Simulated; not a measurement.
# Settings compared: VO

Run with:

```bash
dft run input.yaml --threads 1 --pin off --max-ram 2560MiB --backend cpu --events-out ev --progress --plain --runs-dir out
```

The input file (plane waves):

```yaml
crystal:
  lattice:
    - [4.29954063, 2.14977032, 2.14977032]
    - [2.14977032, 4.29954063, 2.14977032]
    - [2.14977032, 2.14977032, 4.29954063]
  atoms:
    - { symbol: V, position: [0.0, 0.0, 0.0], spin: 2.3 }
    - { symbol: V, position: [0.5, 0.5, 0.5], spin: -2.3 }
    - { symbol: O, position: [0.25, 0.25, 0.25] }
    - { symbol: O, position: [0.75, 0.75, 0.75] }
kpoints:
  mp_grid: { grid: [7, 7, 7], shift: [0, 0, 0] }
magnetization:
  spin_polarized: true
scf:
  occupations: { method: fermi_dirac }
hamiltonian:
  pseudopotentials: { kind: paw }
  xc: r2scan
  hubbard:
    projectors: all-electron-ortho-atomic
    sites: [{ species: V, l: d, u_eff: 2.44 }]
basis:
  ecutwfc: 500
output:
  forces: true
  stress: true
  eigenvalues: true
relax:
  max_steps: 40
  cell: {}
```

Origin of the cell: a known structure type with other elements, at an estimated volume, so it need not be a known compound.

The smearing width isn't typed, so it takes its default of 0.1 eV.

Output of this run (shortened):

```
basis.fft_grid_basis auto: the FFT boxes are laid along the combinations [[1, 0, -1], [0, 1, -1], [0, 0, 1]] of the cell's own vectors, 3.040, 3.040 and 5.266 Å long. The dense box has 24×24×40 points. […]
V: projections on atomic orbitals take those of the free atom [Ne] 3s2 3p6 3d3 4s2, of charge +0.00 (hamiltonian.pseudopotentials.projection_atoms); the dataset's partial waves leave at most […]
O: projections on atomic orbitals take those of the free atom [He] 2s2 2p4, of charge +0.00 (hamiltonian.pseudopotentials.projection_atoms); the dataset's partial waves leave at most 1.9e-8 o […]
Pseudopotentials: kind: paw
Pseudopotential: V, paw, valence charge 13, recommended cutoff 500 eV (meta_gga), V.paw
Pseudopotential: O, paw, valence charge 6, recommended cutoff 500 eV (meta_gga), O.paw
Functional definition: r2SCAN
  exchange = r2scan_x(k0 = k0, k1 = k1, a1 = a1)
  correlation = r2scan_c
Crystal: 4 atoms, lattice volume = 39.741 Å³
Basis set: ecut = 500 eV, 1033 PW (Γ), FFT grids on a1−a3, a2−a3, a3, exchange–correlation on 96×96×160 points (64 copies of the dense FFT grid, shifted against one another)
[… 13 lines left out …]
Starting moments: Σ|m| = 4.6 μB on 2 of 4 sites
Starting magnetic order: antiferromagnet; a translation exchanges its spin sublattices: spin-degenerate at every k-point
Functional: x = r2scan, c = r2scan; τ floored in thin density (d = 2e-4 eV/Å³)
SCF iter   1: F=—  HF=-6969.700953 eV  Δρ=9.69e-2  dr2=7.17e0  dr2_τ=1.14e-1  dr2_m=1.44e0  M=0.000 μB ∫|m|=5.925 μB
SCF iter   2: F=—  HF=-6970.840149 eV  Δρ=4.01e-2  dr2=1.40e0  dr2_τ=3.33e-2  dr2_m=6.95e-2  M=0.000 μB ∫|m|=5.851 μB  κ⁻¹=1.0e0(r=1)
SCF iter   3: F=—  HF=-6971.809146 eV  Δρ=2.03e-2  dr2=2.33e-1  dr2_τ=8.72e-3  dr2_m=1.41e-2  M=0.000 μB ∫|m|=5.765 μB  κ⁻¹=4.4e-2(r=2)
SCF iter   4: F=—  HF=-6972.439898 eV  Δρ=8.25e-3  dr2=2.32e-2  dr2_τ=1.29e-3  dr2_m=3.11e-3  M=0.000 μB ∫|m|=5.726 μB  defer=4  κ⁻¹=9.5e-4(r=3)
SCF iter   5: F=—  HF=-6972.741161 eV  Δρ=2.13e-3  dr2=8.58e-4  dr2_τ=1.72e-4  dr2_m=1.03e-3  M=0.000 μB ∫|m|=5.724 μB  defer=5  κ⁻¹=1.7e-5(r=4)
[… 13 lines left out …]
SCF iter  19: F=—  HF=-6973.025059 eV  Δρ=5.34e-5  dr2=1.16e-7  dr2_τ=2.19e-8  dr2_m=9.39e-7  M=0.000 μB ∫|m|=5.697 μB  defer=7
SCF iter  20: F=—  HF=-6971.021516 eV  Δρ=5.60e-3  dr2=3.69e-2  dr2_τ=7.25e-4  dr2_m=2.76e-3  M=0.000 μB ∫|m|=5.797 μB  defer=9
SCF iter  21: F=—  HF=-6973.025057 eV  Δρ=5.15e-5  dr2=1.11e-7  dr2_τ=2.17e-8  dr2_m=8.69e-7  M=0.000 μB ∫|m|=5.697 μB  defer=2
SCF iter  22: F=—  HF=-6973.025058 eV  Δρ=3.87e-5  dr2=3.82e-8  dr2_τ=1.21e-8  dr2_m=5.08e-7  M=0.000 μB ∫|m|=5.697 μB  defer=2  κ⁻¹=1.0e0(r=1)
SCF iter  23: F=-6973.025059 eV  HF=-6973.025059 eV  Δρ=9.36e-6  dr2=1.29e-8  dr2_τ=1.09e-9  dr2_m=2.61e-8  M=0.000 μB ∫|m|=5.697 μB
relax step   1: F+E_penalty+E_count = -6973.025059 eV  Δ(F+E_penalty+E_count) = +0.000e0 eV  max|allowed force component| = 0.0 eV/Å  Δτ_max = 0.0000 Å  P = +10.104 GPa  Ω = 39.741 Å³  (23 SC […]
relax step   2: F+E_penalty+E_count = -6973.147320 eV  Δ(F+E_penalty+E_count) = -1.223e-1 eV  max|allowed force component| = 0.0 eV/Å  Δτ_max = 0.0000 Å  P = +1.583 GPa  Ω = 40.994 Å³  energy […]
relax step   3: F+E_penalty+E_count = -6973.149635 eV  Δ(F+E_penalty+E_count) = -2.316e-3 eV  max|allowed force component| = 0.0 eV/Å  Δτ_max = 0.0000 Å  P = +0.555 GPa  Ω = 41.268 Å³  energy […]
relax step   4: F+E_penalty+E_count = -6973.149792 eV  Δ(F+E_penalty+E_count) = -1.566e-4 eV  max|allowed force component| = 0.0 eV/Å  Δτ_max = 0.0000 Å  P = +0.031 GPa  Ω = 41.401 Å³  energy […]
relax step   5: F+E_penalty+E_count = -6973.151579 eV  Δ(F+E_penalty+E_count) = -1.787e-3 eV  max|allowed force component| = 0.0 eV/Å  Δτ_max = 0.0000 Å  P = +0.024 GPa  Ω = 41.401 Å³  stress off target by 2.54e-2 GPa […]
SCF 1 converged in 17 iterations: F = -6973.151579 eV  dr2 = 3.10e-9
a single-point calculation of the run's input, under the relaxation's own `scf.mixing.negative_modes` where the relaxation goes by `scf.lower_state_search: light` itself or types `scf.max_ite […]
SCF converged after 8 iterations
Stability not checked: this state was not tested for a lower state beside it, because the mixer in use, unlike msr1, does not test its closes by its own steps (another_mixer; see scf.mixing.algorithm and scf.lower_state_search)
Magnetization: 0.0000 μB (19.0000 up, 19.0000 down)
Absolute magnetization: 5.6736 μB (∫|ρ↑−ρ↓|, with the PAW one-centre terms)
Spin contamination: 2.8426 ħ² per cell (⟨S²⟩ above its minimum at these occupations)
Per-site moments (μB) at R_I (Å): [(2.277645, 0.899907), (-2.277645, 0.899907), (1.230e-16, 0.899907), (-8.975e-17, 0.899907)]
Free energy (F): -6973.151579 eV
Harris-Foulkes:  -6973.151579 eV  (|F-HF|=2.34e-10)
Internal energy: -6973.151579 eV  (E = F + TS)
E sigma→0 (E₀):  -6973.151579 eV
Entropy (-TS):   -0.000000 eV (-0.000 meV/atom)
Fermi energy:    15.376350 eV
--- Per-component energies (eV) ---
  E_band       = -333.295120
  E_kinetic    = 1025.778446
  E_local      = -2423.386890  (includes V_loc(G=0)·N_el)
  E_nonlocal   = 20.254137
  E_hartree    = 1044.224700
  E_xc         = -398.907901
  E_vxc        = -577.104951  (∫ρ·V_xc dr)
  E_hubbard    = 1.544675  (on-site DFT+U / exact-exchange correction)
  E_vhub       = -5.696829  (the Hubbard potential's part of the band-sum identity)
  E_paw        = -2574.651516  (= ΣΔE_a)
  E_vpaw       = -499.396509  (= ΣTr[D̂ρ^β])
  E_aug_tail   = 0.002578  (compensation charges beyond the density's cutoff)
  E_vtau       = 37.805805  (kinetic-family band-sum trace: ∫τ·v_τ [+ j·A + Jᵃ·Aᵃ] dr)
  E_ewald      = -3667.414363
  E_core_change = -0.595444  (= ΣΔE_core)
  E_smearing   = -0.000000  (= −TS)
  Σ components = -6973.151579   (vs F -6973.151579, Δ=0.00e0)
--- Forces (eV/Å), atoms counted from 1 ---
  atom   1  V     -0.000000     0.000000    -0.000000
  atom   2  V      0.000000    -0.000000     0.000000
  atom   3  O     -0.000000    -0.000000    -0.000000
  atom   4  O      0.000000     0.000000     0.000000
  max |Σ_I F_I| component: 0.0 eV/Å
--- Stress (GPa, compression-positive) ---
        0.023965      -0.001403      -0.001403
       -0.001403       0.023965      -0.001403
       -0.001403      -0.001403       0.023965
  P = ⅓ Tr σ = 0.0240 GPa (0.240 kbar)
--- Relaxed structure (4 steps of the walk, 4 accepted, 1 SCFs on fresh bases) ---
  F+E_penalty+E_count = -6973.151579 eV   max|allowed force component| = 0.0 eV/Å   (the final SCF, on the basis selected at the relaxed cell)
  cell:  # Å, volume = 41.4015 Å³
    - [4.261487, 2.031311, 2.031311]
    - [2.031311, 4.261487, 2.031311]
    - [2.031311, 2.031311, 4.261487]
  atoms:
    - { symbol: V, position: [0.0, 0.0, 0.0] }
    - { symbol: V, position: [0.5, 0.5, 0.5] }
    - { symbol: O, position: [0.250000, 0.250000, 0.25] }
    - { symbol: O, position: [0.75, 0.75, 0.75] }
```

The same input was run again with these changes:

1. `scf.n_extra_bands` default → 32
2. `basis.xc_grid` default → 4; `relax.f_tol` default → 0.02; `relax.max_displacement` default → 0.5; `accuracy` default → medium
3. `hamiltonian.pseudopotentials` { kind: paw } → { kind: nc }; `basis.xc_grid` default → 4; `scf.convergence.dr2_threshold` default → 1.0e-06
4. `hamiltonian.hubbard` { projectors: all-electron-ortho-atomic, sites: [{ species: V, l: d, u_eff: 2.44 }] } → { sites: [{ species: V, l: d, u_eff: 20.0 }] }; `scf.max_iter` default → 75

```json
{"run": "base", "end": "converged", "SCF iterations": "69", "volume (Å³/atom)": "10.35", "max force component (eV/Å)": "0.000", "moment (μB)": "0.00", "ΔE(σ→0) (meV/atom)": "0"}
{"run": "1", "end": "converged", "SCF iterations": "67", "volume (Å³/atom)": "10.35", "max force component (eV/Å)": "0.000", "moment (μB)": "0.00", "ΔE(σ→0) (meV/atom)": "0.00"}
{"run": "2", "end": "converged", "SCF iterations": "69", "volume (Å³/atom)": "10.35", "max force component (eV/Å)": "0.000", "moment (μB)": "0.00", "ΔE(σ→0) (meV/atom)": "0.00"}
{"run": "3", "end": "relaxation steps ran out", "SCF iterations": "241", "volume (Å³/atom)": "–", "max force component (eV/Å)": "–", "moment (μB)": "–", "ΔE(σ→0) (meV/atom)": "–"}
{"run": "4", "end": "converged", "SCF iterations": "125", "volume (Å³/atom)": "12.83", "max force component (eV/Å)": "0.000", "moment (μB)": "0.00", "ΔE(σ→0) (meV/atom)": "–"}
```

Energies are compared only where functional, datasets, charge and starting cell are the same.

Not properties of the system: run 4 (an enormous U).

Caveats of the base run: one start, so the magnetic state may not be the lowest; the end state was compared with a single point and may differ; the relaxation held the start's symmetry, so the end may be a saddle point.

The base run took 74 s on 1 thread of Arm Neoverse V2, with other jobs on the host, peak memory 0.62 GiB, from the program's own first density.
